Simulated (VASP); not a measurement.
# TiB (Cmcm) in VASP: single point with PBEsol

Aim: the single point of TiB with PBEsol.

Program: VASP 6.6.1. These are calculated values, not measurements. Logs are shortened: lines on timing, memory, paths and dates and some standing lists are left out, and cuts for length are marked.

### Step 1. The cell of the first run

Symmetry: Cmcm, No. 63, orthorhombic system. Conventional cell: a = 3.253 Å, b = 8.415 Å, c = 3.034 Å, α = 90.00°, β = 90.00°, γ = 90.00°. Around Ti (site symmetry m2m) lie 7 B at 2.34 to 2.50 Å. B (site symmetry m2m) has 2 B at 1.81 Å as nearest neighbours.

The cell was built by a generator and needn't be a form met in nature.

### Step 2. Single point, PBEsol (relaxed again under DFT PBEsol, scalar-relativistic, plane waves, PAW)

INCAR

```
PREC = Accurate ; ENCUT = 520
EDIFF = 1E-7 ; ISMEAR = 0
SIGMA = 0.1 ; LREAL = F
LASPH = T ; NELM = 100
ALGO = Fast ; ISIF = 2
LWAVE = F ; LCHARG = T
GGA = PS ; LELF = T
LVHAR = T ; NBANDS = 23
```

KPOINTS

```
regular mesh
0
Gamma
  14 14 14
```

POSCAR

```
TiB
1.0
    1.6265304098     -4.2076965240      0.0000000000
    1.6265304098      4.2076965240      0.0000000000
    0.0000000000      0.0000000000      3.0342248689
Ti B
2 2
Direct
    0.8561241629      0.1438758371      0.7500000000
    0.1438758371      0.8561241629      0.2500000000
    0.5588209950      0.4411790050      0.7500000000
    0.4411790050      0.5588209950      0.2500000000
```

Potentials or basis: VASP PAW PBE potentials, release 64 (Ti_sv, B).

On the command line:

```bash
> cat potpaw_PBE.64/Ti_sv/POTCAR potpaw_PBE.64/B/POTCAR > POTCAR
> mpirun -np 1 vasp_std > vasp.out
```

OUTCAR:

```text
PREC = Accurate
   ENCUT = 520
   EDIFF = 1E-7
   ISMEAR = 0
   LREAL = F
   LASPH = T
   NELM = 100
   ISIF = 2
   GGA = PS

 ion  position               nearest neighbor table
   1  0.856  0.144  0.750-   4 2.34   4 2.34   4 2.34   4 2.34   3 2.36   3 2.36   3 2.50   2 2.85
                             2 2.85   2 2.85   2 2.85   2 2.86   2 2.86
   2  0.144  0.856  0.250-   3 2.34   3 2.34   3 2.34   3 2.34   4 2.36   4 2.36   4 2.50   1 2.85
                             1 2.85   1 2.85   1 2.85   1 2.86   1 2.86
   3  0.559  0.441  0.750-   4 1.81   4 1.81   2 2.34   2 2.34   2 2.34   2 2.34   1 2.36   1 2.36
                             1 2.50
   4  0.441  0.559  0.250-   3 1.81   3 1.81   1 2.34   1 2.34   1 2.34   1 2.34   2 2.36   2 2.36
                             2 2.50

  LATTYP: Found a base centered orthorhombic cell.
 ALAT       =     3.2530608196
 B/A-ratio  =     2.5869153744
 C/A-ratio  =     0.9327292163

  Lattice vectors:

 A1 = (   1.6265304098,  -4.2076965240,   0.0000000000)
 A2 = (   1.6265304098,   4.2076965240,   0.0000000000)
 A3 = (   0.0000000000,   0.0000000000,   3.0342248689)

Analysis of symmetry for initial positions (statically):
=====================================================================
 Subroutine PRICEL returns:
 Original cell was already a primitive cell.

 Routine SETGRP: Setting up the symmetry group for a
 base centered orthorhombic supercell.

 Subroutine GETGRP returns: Found  8 space group operations
 (whereof  4 operations were pure point group operations)
 out of a pool of  8 trial point group operations.

The static configuration has the point symmetry C_2h.
 The point group associated with its full space group is D_2h.

Analysis of symmetry for dynamics (positions and initial velocities):
=====================================================================
 Subroutine PRICEL returns:
 Original cell was already a primitive cell.

 Routine SETGRP: Setting up the symmetry group for a
 base centered orthorhombic supercell.

 Subroutine GETGRP returns: Found  8 space group operations
 (whereof  4 operations were pure point group operations)
 out of a pool of  8 trial point group operations.

The dynamic configuration has the point symmetry C_2h.
 The point group associated with its full space group is D_2h.

 Subroutine INISYM returns: Found  8 space group operations
 (whereof  4 operations are pure point group operations),
 and found     1 'primitive' translations

----------------------------------------------------------------------------------------

                                     Primitive cell

  volume of cell :      41.5321

  direct lattice vectors                    reciprocal lattice vectors
     1.626530410 -4.207696524  0.000000000     0.307402799 -0.118829863  0.000000000
     1.626530410  4.207696524  0.000000000     0.307402799  0.118829863  0.000000000
     0.000000000  0.000000000  3.034224869     0.000000000  0.000000000  0.329573464

  length of vectors
     4.511131921  4.511131921  3.034224869     0.329570959  0.329570959  0.329573464

  position of ions in fractional coordinates (direct lattice)
     0.856124163  0.143875837  0.750000000
     0.143875837  0.856124163  0.250000000
     0.558820995  0.441179005  0.750000000
     0.441179005  0.558820995  0.250000000

  ion indices of the primitive-cell ions
   primitive index   ion index
                 1           1
                 2           2
                 3           3
                 4           4

----------------------------------------------------------------------------------------

 KPOINTS: regular mesh

Automatic generation of k-mesh.
 Grid dimensions read from file:
 generate k-points for:   14   14   14

 Generating k-lattice:

  Cartesian coordinates                     Fractional coordinates (reciprocal lattice)
     0.021957343 -0.008487847  0.000000000     0.071428571  0.000000000  0.000000000
     0.021957343  0.008487847  0.000000000     0.000000000  0.071428571  0.000000000
     0.000000000  0.000000000  0.023540962     0.000000000  0.000000000  0.071428571

  Length of vectors
     0.023540783  0.023540783  0.023540962

  Shift w.r.t. Gamma in fractional coordinates (k-lattice)
     0.000000000  0.000000000  0.000000000

 Subroutine IBZKPT returns following result:
 ===========================================

 Found    456 irreducible k-points:

 Following reciprocal coordinates:
            Coordinates               Weight
  0.000000  0.000000  0.000000      1.000000
  0.071429 -0.000000  0.000000      4.000000
  0.142857 -0.000000  0.000000      4.000000
  0.214286 -0.000000  0.000000      4.000000
  0.285714  0.000000  0.000000      4.000000
  0.357143 -0.000000  0.000000      4.000000
[... 16 lines left out ...]
  0.214286  0.142857  0.000000      4.000000
  0.285714  0.142857  0.000000      4.000000
 [... further k-points ...]
   k-points           NKPTS =    456   k-points in BZ     NKDIM =    456   number of bands    NBANDS=     23
   number of dos      NEDOS =    301   number of ions     NIONS =      4
   total plane-waves  NPLWV =  31104
   dimension x,y,z NGX =    36 NGY =   36 NGZ =   24
   dimension x,y,z NGXF=    72 NGYF=   72 NGZF=   48
   ions per type =               2   2
   NGX,Y,Z   is equivalent  to a cutoff of  13.27, 13.27, 13.15 a.u.
   NGXF,Y,Z  is equivalent  to a cutoff of  26.53, 26.53, 26.30 a.u.
 SYSTEM =  unknown system
   PREC   = accura    normal or accurate (medium, high low for compatibility)
   ISTART =      0    job   : 0-new  1-cont  2-samecut
   ICHARG =      2    charge: 1-file 2-atom 10-const
   ISPIN  =      1    spin polarized calculation?
   LNONCOLLINEAR =      F non collinear calculations
   LSORBIT =      F    spin-orbit coupling
   LASPH  =      T    aspherical Exc in radial PAW
   ENCUT  =  520.0 eV  38.22 Ry    6.18 a.u.   8.39  8.39  5.64*2*pi/ulx,y,z
   NELM   =    100;   NELMIN=  2; NELMDL= -5     # of ELM steps
   EDIFF  = 0.1E-06   stopping-criterion for ELM
   LREAL  =      F    real-space projection
   EDIFFG = 0.1E-05   stopping-criterion for IOM
   NSW    =      0    number of steps for IOM
   IBRION =     -1    ionic relax: 0-MD 1-quasi-New 2-CG
   NFREE  =      0    steps in history (QN), initial steepest desc. (CG)
   ISIF   =      2    stress and relaxation
   ISYM   =      2    0-nonsym 1-usesym 2-fastsym
   POTIM  = 0.5000    time-step for ionic-motion
   TEBEG  =    0.0;   TEEND  =   0.0 temperature during run
   PSTRESS=    0.0 pullay stress
   NELECT =      30.0000    total number of electrons
   NUPDOWN=      -1.0000    fix difference up-down
   EMIN   =  10.00;   EMAX   =-10.00  energy-range for DOS
   EFERMI =   0.00;   METHOD = LEGACY
   ISMEAR =     0;   SIGMA  =   0.10  broadening in eV -4-tet -1-fermi 0-gaus
   EFERMI_NEDOS =   21; number of points for ismear=-14 and -15
   IALGO  =     68    algorithm
   IMIX   =      4    mixing-type and parameters
     AMIX     =   0.40;   BMIX     =  1.00
     AMIX_MAG =   1.60;   BMIX_MAG =  1.00
  volume/ion in A,a.u.               =      10.38        70.07
  Fermi-wavevector in a.u.,A,eV,Ry     =   1.468883  2.775786 29.356155  2.157617
  Thomas-Fermi vector in A             =   2.584327
   LORBIT       =      0    0 simple, 1 ext, 2 COOP (PROOUT), +10 PAW based schemes
   GGA     = PS    functional components
   LHFCALC =     F    Hartree Fock is set to
   AEXX    =    0.0000 exact exchange contribution
   IVDW    =     0    specifies the selected vdW correction
   LEPSILON=     F    determine dielectric tensor
   LRPA    =     F    only Hartree local field effects (RPA)
 non-spin polarized calculation
 RMM-DIIS sequential band-by-band and
 Gauss-broadening in eV      SIGMA  =   0.10
  energy-cutoff  :      520.00
  volume of cell :       41.53
 maximum number of plane-waves:      1136
 NGX is ok and might be reduce to    36
   NGX = 17   NGY = 17   NGZ = 11

 number of electron      30.0000003 magnetization

 Free energy of the ion-electron system (eV)
  ---------------------------------------------------
  ext. energy  EPLUGINS =         0.00000000
  ---------------------------------------------------
  free energy    TOTEN  =       -34.29205250 eV

  energy without entropy =      -34.28220179  energy(sigma->0) =      -34.28712714

 E-fermi :   8.8687     XC(G=0): -12.6101

 val. band max:        8.8658795132   @ k =   0.5000   0.2143   0.3571
 cond. band min:       8.8737414606   @ k =  -0.4286   0.2857   0.2143
 fundamental gap:      0.0078619474
 Fermi energy:         8.8687306110

 k-point     1 :       0.0000    0.0000    0.0000
  band No.  band energies     occupation
      1     -47.1274      2.00000
      2     -46.9681      2.00000
      3     -23.7398      2.00000
      4     -23.4823      2.00000
      5     -23.3991      2.00000
      6     -23.3320      2.00000
[... 15 lines left out ...]
     22      14.5683      0.00000
     23      14.9931      0.00000

 k-point     2 :       0.0714   -0.0000    0.0000
  band No.  band energies     occupation
      1     -47.1251      2.00000
      2     -46.9693      2.00000
      3     -23.7369      2.00000
      4     -23.4928      2.00000
      5     -23.3954      2.00000
      6     -23.3388      2.00000
[... 15 lines left out ...]
     22      14.2557      0.00000
     23      15.1927      0.00000

 k-point     3 :       0.1429   -0.0000    0.0000
  band No.  band energies     occupation
      1     -47.1182      2.00000
      2     -46.9728      2.00000
      3     -23.7296      2.00000
      4     -23.5212      2.00000
      5     -23.3847      2.00000
      6     -23.3563      2.00000
[... 15 lines left out ...]
     22      13.7032      0.00000
     23      15.5937      0.00000
[... 495 lines left out ...]
 k-point    23 :       0.2143    0.1429    0.0000
  band No.  band energies     occupation
      1     -47.0877      2.00000
      2     -46.9885      2.00000
      3     -23.7471      2.00000
      4     -23.6084      2.00000
      5     -23.4243      2.00000
      6     -23.3364      2.00000
[... 15 lines left out ...]
     22      14.2080      0.00000
     23      15.9830      0.00000

 k-point    24 :       0.2857    0.1429    0.0000
  band No.  band energies     occupation
      1     -47.0744      2.00000
      2     -46.9985      2.00000
      3     -23.7559      2.00000
      4     -23.6277      2.00000
      5     -23.4194      2.00000
      6     -23.3150      2.00000
[... 15 lines left out ...]
     22      15.2150      0.00000
     23      17.1974      0.00000

 [... further k-points ...]
[... 5 lines left out ...]
  --------------------------------------------------------------------------------------
  -------------------------------------------------------------------------------------
  Total        0.0415471      0.0263541      0.0427694      0.0000000      0.0000000      0.0000000
  in kB        1.6027553      1.0166573      1.6499077      0.0000000      0.0000000      0.0000000
  external PRESSURE =       1.4231068 kB  Pullay stress =       0.0000000 kB

 VOLUME and BASIS-vectors are now :
 -----------------------------------------------------------------------------
  energy-cutoff  :      520.00
  volume of cell :       41.53
      direct lattice vectors                 reciprocal lattice vectors
     1.626530410 -4.207696524  0.000000000     0.307402799 -0.118829863  0.000000000
     1.626530410  4.207696524  0.000000000     0.307402799  0.118829863  0.000000000
     0.000000000  0.000000000  3.034224869     0.000000000  0.000000000  0.329573464

 POSITION                                       TOTAL-FORCE (eV/Angst)
 -----------------------------------------------------------------------------------
      1.62653     -2.99692      2.27567         0.000000      0.014294      0.000000
      1.62653      2.99692      0.75856         0.000000     -0.014294     -0.000000
      1.62653     -0.49500      2.27567         0.000000     -0.007173     -0.000000
      1.62653      0.49500      0.75856         0.000000      0.007173     -0.000000
 -----------------------------------------------------------------------------------
    total drift:                               -0.000000     -0.000000     -0.000000

  FREE ENERGIE OF THE ION-ELECTRON SYSTEM (eV)
  ---------------------------------------------------
  free  energy   TOTEN  =       -34.2920524989 eV

  energy  without entropy=      -34.2822017911  energy(sigma->0) =      -34.28712714
```

Run time: 15 min. Hardware: 1 thread of Intel Xeon 6975P-C (Granite Rapids), shared host; peak memory 0.47 GiB.

What came out:

| Item | Value |
| --- | --- |
| Free energy | -34.2921 eV |
| Pressure | 0.1 GPa |
| Largest force | 0.014 eV/Å |
| Band gap on the k mesh | none (metal or under the smearing width) |

Forces in eV/Å, atoms in the order of the input:
```
Ti   0.000  0.014  0.000
Ti   0.000 -0.014  0.000
B    0.000 -0.007  0.000
B    0.000  0.007  0.000
```

Levels at points of the mesh, in eV from the Fermi level:
```csv
k point,band 11,band 12,band 13,band 14,band 15,band 16,band 17,band 18,band 19,band 20
"(0.00, 0.00, 0.00)",-2.12,-2.12,-1.57,-1.44,0.36,1.31,1.84,2.26,2.87,2.87
"(0.50, 0.00, 0.00)",-3.03,-2.72,-2.32,-1.06,0.54,0.54,1.86,2.36,2.76,3.24
"(0.50, 0.50, 0.00)",-1.92,-1.73,-1.70,-1.39,-0.11,1.86,2.37,2.63,2.94,3.35
"(0.00, 0.00, 0.50)",-2.41,-2.41,-1.82,-1.82,-0.74,-0.74,3.33,3.33,4.19,4.27
"(0.50, 0.00, 0.50)",-3.05,-3.05,-2.23,-2.23,-0.32,-0.32,3.25,3.25,3.84,3.84
"(0.50, 0.50, 0.50)",-3.09,-3.09,-0.96,-0.96,0.20,0.20,1.45,1.45,2.40,2.40
```

Caveat: the PAW data sets were made with another functional, which shifts forces and pressure a little.
